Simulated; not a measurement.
Start of a relaxation of TaW2N4:

```
CELL_PARAMETERS angstrom
0.00000 4.45000 4.45000
4.45000 0.00000 4.45000
4.45000 4.45000 0.00000
ATOMIC_POSITIONS crystal
Ta 0.50000 0.50000 0.50000
Ta 0.75000 0.75000 0.75000
W 0.62500 0.12500 0.12500
W 0.12500 0.62500 0.12500
W 0.12500 0.12500 0.62500
W 0.12500 0.12500 0.12500
N 0.36500 0.90500 0.36500
N 0.36500 0.36500 0.90500
N 0.90500 0.36500 0.36500
N 0.36500 0.36500 0.36500
N 0.88500 0.88500 0.88500
N 0.34500 0.88500 0.88500
N 0.88500 0.88500 0.34500
N 0.88500 0.34500 0.88500
```

Method: DFT PBE, scalar-relativistic, plane waves, PAW. Cutoff 420 eV, Gaussian smearing, Γ-centred meshes. Cell and atoms relax first on a coarse mesh, the cell is then made exact in the group found at 0.06 to 0.08 Å, and last on a converged mesh; the steps can't lower the symmetry of their start. No spin polarisation.

A guess keeps its type if space group and coordination stay and the shape of the cell changes little (axis ratios within about 15 %, angles within 6°); the volume may change.

**Question.** Does it keep its structure type, or change into something else?

**Answer.** It keeps its type. The symmetry stays Fd-3m (No. 227). The end has the spinel type. The volume per atom shrinks by 6.8 %, from 12.6 to 11.7 Å³. The shortest distance goes from 2.08 Å (Ta–N) to 1.94 Å (Ta–N). Counting neighbours within 15 % of an atom's shortest distance, the start has N 4, Ta 4, W 6 and the end N 4, Ta 4, W 6.

The last run used a 6×6×6 mesh for its 14-atom cell and Gaussian smearing of 0.10 eV. Spin–orbit coupling, which can matter for Ta and W, is left out. A structure relaxed within its symmetry needn't be a true minimum. Another cell of the same search, in C2/m, lies 107 meV/atom lower, so this cell isn't the stable form at this level.

Wall times, where recorded: PBE single point (2 runs, 14 atoms), 24 s each; PBE cell relaxation (3 runs, 7 to 14 atoms), 21 s to 2.3 min each. They ran on one thread of Intel Xeon Platinum 8259CL (Skylake/Cascade Lake). Launch command: `dft run input.yaml --threads 1 --pin off --max-ram 2560MiB --backend cpu --events-out ev --progress --plain --runs-dir out`. This isn't a like-for-like benchmark. The hosts were shared, so the times are rough. The program was a development build.
